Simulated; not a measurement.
# Cd started on a Ga site in zincblende GaAs, 64 atoms, charge −1

All numbers come from an electronic-structure code (PAW, plane waves, no spin–orbit coupling) at the single k point (¼, ¼, ¼) without its symmetry partners. The atoms were relaxed with PBEsol in a fixed cell; other functionals are single points on those atoms unless said otherwise. The valence top and gap of the host come from its small cell on a dense mesh, with the band extrema sought between the mesh points, lined up by the mean potential, PBEsol gap 0.42 eV, r²SCAN gap 0.99 eV. The charge correction uses an assumed dielectric constant of 12.9.

Cell: a = 11.320 Å, b = 11.320 Å, c = 11.320 Å, α = 90.00°, β = 90.00°, γ = 90.00°.

Nearest atoms after relaxation, from the placed atom (for vacancies from the middle of the vacant sites): As at 2.55 Å, As at 2.55 Å, As at 2.55 Å, As at 2.55 Å.

Chemical potentials μ are those of reference phases of the elements at zero temperature by the same functional (the usual solids, diamond for C, grey Sn, and the molecules H2, N2, O2, F2, Cl2, Br2 and S8).

```tsv
functional	E(defect) − E(host) − Σ nμ + q·E_VBM (eV)	monopole (eV)	alignment (eV)	formation energy at E_F = VBM (eV)	moment (μB)	wall time, shared host
PBEsol	1.18	0.14	-0.09	1.23	0 (no spin)	4.1 s on NVIDIA GB200 (relaxation)
r²SCAN	1.36	0.14	-0.09	1.41	0 (no spin)	5 s on NVIDIA GB200
```

Q: How does the monopole term follow by hand for this cubic cell?

A: q²·α·e²/(4πε₀)/(2εL) with the Madelung constant α = 2.837 and e²/4πε₀ = 14.40 eV·Å: 1 × 2.837 × 14.40 / (2 × 12.9 × 11.320) = 0.14 eV.

r²SCAN one-electron levels near the gap (the ten most localised at most), from the host's valence top, not corrected for the charge's images:

```
level (eV)  spin  filling  atoms sharing it  element of the atom with most weight
     -0.13  both     2.00              35.4                                spread
     -0.13  both     2.00              35.5                                spread
```

All elements are taken at their own reference at once; growth conditions shift these energies, within the limits that competing phases set.

One k point and a cell of this size can leave errors of several tenths of an eV in such numbers.
